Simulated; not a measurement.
**PdSb in the rocksalt structure**

Method: PBE, scalar-relativistic; no spin polarisation; PAW, 420 eV, Γ-centred 12×12×12 mesh, 0.05 eV Gaussian smearing; PAW files: the program's generated set soft_2.

```yaml
crystal:
  lattice:
    - [0.00000, 2.77670, 2.77670]
    - [2.77670, 0.00000, 2.77670]
    - [2.77670, 2.77670, 0.00000]
  atoms:
    - { symbol: Pd, position: [0.50000, 0.50000, 0.50000] }
    - { symbol: Sb, position: [0.00000, 0.00000, 0.00000] }
```

The start was a prototype's sites filled with these elements. The Crystallography Open Database lists the compound in space group P63/mmc, so this is a trial structure.

The cell above was scaled in volume, its shape and atoms being fixed by the lattice's symmetry. Energies are counted from the cell above.

The cell is relaxed to zero pressure at this level.

| V (Å³/atom) | ΔE (meV/atom) | P from the stress (GPa) |
| --- | --- | --- |
| 20.231 | 22.32 | 6.40 |
| 20.552 | 11.50 | 4.44 |
| 20.980 | 2.83 | 2.10 |
| 21.409 | 0.00 | 0.03 |
| 21.837 | 2.35 | -1.80 |
| 22.265 | 9.32 | -3.43 |
| 22.907 | 27.38 | -5.55 |
| 23.549 | 53.28 | -7.32 |

Q: Do the energies and the pressures agree? Compare −ΔE/ΔV between neighbouring points (1 meV/Å³ = 0.1602 GPa) with the mean of their pressures.

A: 
| interval (Å³/atom) | −ΔE/ΔV (GPa) | mean P (GPa) |
| --- | --- | --- |
| 20.23 to 20.55 | 5.4 | 5.4 |
| 20.55 to 20.98 | 3.2 | 3.3 |
| 20.98 to 21.41 | 1.1 | 1.1 |
| 21.41 to 21.84 | -0.9 | -0.9 |
| 21.84 to 22.26 | -2.6 | -2.6 |
| 22.26 to 22.91 | -4.5 | -4.5 |
| 22.91 to 23.55 | -6.5 | -6.4 |
They differ by 0.03 GPa at most.

Q: What do the two routes give for V0, B0 and B0′?

A: A third-order Birch–Murnaghan fit of the energies: V0 = 21.42 Å³/atom, B0 = 97 GPa, B0′ = 4.8. A polynomial of P in ln V, with B = −dP/d ln V at P = 0: V0 = 21.42 Å³/atom, B0 = 97 GPa, B0′ = 5.0.

B0·V0 = 96.9 GPa × 21.42 Å³ = 12.96 eV/atom sets the scale: near the minimum ΔE ≈ ½ B0 V0 x², with x = V/V0 − 1, and a pressure of 1.0 GPa squeezes the volume by about 1 %. At the ends of the curve: x = −5.6 % predicts 20.0 meV/atom and the run gives 22.3; x = +9.9 % predicts 64.0 meV/atom and the run gives 53.3. Compression costs more and expansion less than the parabola says, since the crystal stiffens as it shrinks; B0′ measures that.

No spin–orbit coupling, a notable omission for heavy elements. The cell is a metal with an odd number of electrons, and spin polarisation wasn't tried.

Cost: 8 of the runs behind this (PBE single point; inputs of 2 atoms) needed 1.4 to 11 s of wall time each (median 1.5 s), on 2 threads of Arm Neoverse V2. Launch command: `dft run input.yaml --threads 2 --pin off --max-ram 2662MiB --backend cpu --events-out ev --progress --plain --runs-dir out`. The hosts were shared with other jobs. The program was a development build.
